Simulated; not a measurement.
Method: DFT PBE, scalar-relativistic, plane waves, PAW. All cells share a 420 eV cutoff and Γ-centred k meshes spaced at most about 0.3 Å⁻¹ (about 0.25 or finer for metals, 2π included). No spin polarisation.

Temperature and zero-point effects are left out.

Problem. Order these relaxed structures of Ta2SiOF2 by energy, lowest first, with the energy over the lowest of them.
1.

```
CELL_PARAMETERS angstrom
2.96625 0.00000 0.00000
-1.48313 2.56885 0.00000
0.00000 0.00000 13.18660
ATOMIC_POSITIONS crystal
Ta 0.00000 0.00000 0.00924
Ta 0.33333 0.66667 0.82683
Si 0.00000 0.00000 0.44953
O 0.66667 0.33333 0.09421
F 0.00000 0.00000 0.71601
F 0.33333 0.66667 0.34418
```

2.

```
CELL_PARAMETERS angstrom
4.04700 0.00000 0.00000
0.00000 4.04700 0.00000
0.00000 0.00000 6.08968
ATOMIC_POSITIONS crystal
Ta 0.50000 0.00000 0.01302
Ta 0.00000 0.50000 0.01302
Si 0.00000 0.00000 0.26866
O 0.50000 0.50000 0.88555
F 0.00000 0.00000 0.54041
F 0.50000 0.50000 0.27794
```

Solution. 1 (0 meV/atom), 2 (157 meV/atom). Forms: cell 1 P3m1; cell 2 P4mm. Counting F or O atoms around Si and Ta (for each partner element, those within 1.25 times its shortest distance or 1.15 times the sum of covalent radii, where it is the nearest in units of that sum or under 1.3; a plus sign parts groups by distance over the sum of covalent radii; the shortest distance is added where it exceeds 1.18 times the sum of covalent radii): cell 1 has Ta 3, Si 3 from 2.2 Å; cell 2 has Ta 2+2, Si 1. Both come from invented guesses.

No dispersion correction is applied, so the spacing and binding between layers, chains or molecules are poorly described (P3m1, P4mm), and this can change margins and order among such cells. Spin–orbit coupling, which can matter for Ta, is left out. Cells relaxed within their symmetry can be saddle points. Some types were kept out of the candidates beforehand, so the set may lack a known form.
